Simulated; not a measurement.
# Is this Hf3TiO8 structure stable?

The structure comes from a generated guess, relaxed at this level; another structure or a mixture of phases may lie lower.

Computed with DFT PBE, scalar-relativistic, plane waves, PAW. Settings of the last relaxation (12-atom cell): 420 eV, 6×6×4 k points, Gaussian smearing of 0.02 eV, no spin polarisation.

```
CELL_PARAMETERS angstrom
3.40470 -3.41038 0.00000
3.40470 3.41038 0.00000
0.00000 0.00000 6.35037
ATOMIC_POSITIONS crystal
Hf 0.00000 0.00000 0.00000
Hf 0.50000 0.50000 0.25455
Hf 0.50000 0.50000 0.74545
Ti 0.00000 0.00000 0.50000
O 0.80941 0.19059 0.26186
O 0.80941 0.19059 0.73814
O 0.69455 0.69455 0.00000
O 0.70429 0.70429 0.50000
O 0.30545 0.30545 0.00000
O 0.29571 0.29571 0.50000
O 0.19059 0.80941 0.26186
O 0.19059 0.80941 0.73814
```

The zero of energy is the elements' standard structures at the same level (O₂ as a molecule); no fitted shifts are applied.

Task: These tests were run: energy against the elements; random kick, then relaxation without symmetry; phonons on a 2×2×1 q mesh. What do they show?

Result:

| test | result |
| --- | --- |
| energy against the elements | −3.312 eV/atom |
| random kick, then relaxation without symmetry | returns |
| phonons on a 2×2×1 q mesh | no imaginary mode on the mesh, but the interpolation dips to 98i cm⁻¹ between its points |

It fails none of these tests outright. Other phases of the system weren't compared here, so this isn't yet thermodynamic stability. Undecided within the accuracy: phonons on a 2×2×1 q mesh.

Spin–orbit coupling, which can matter for Hf, is left out. The kick test ran on a coarse mesh. The run for the phonons used a 6×6×4 k mesh.

Wall times, where recorded: PBE single point (12 atoms), 39 s; PBE cell relaxation (2 runs, 12 atoms), 73 s to 2.5 min each; PBE phonon run, 64 min. They ran on 4 threads of Intel Xeon at 2.5 GHz (Skylake/Cascade Lake). Launch command: `dft run input.yaml --threads 4 --pin off --max-ram 8192MiB --backend cpu --events-out ev --progress --plain --runs-dir out`. Each time covers all that its run computed. The hosts were shared with other jobs. The program was a development build.
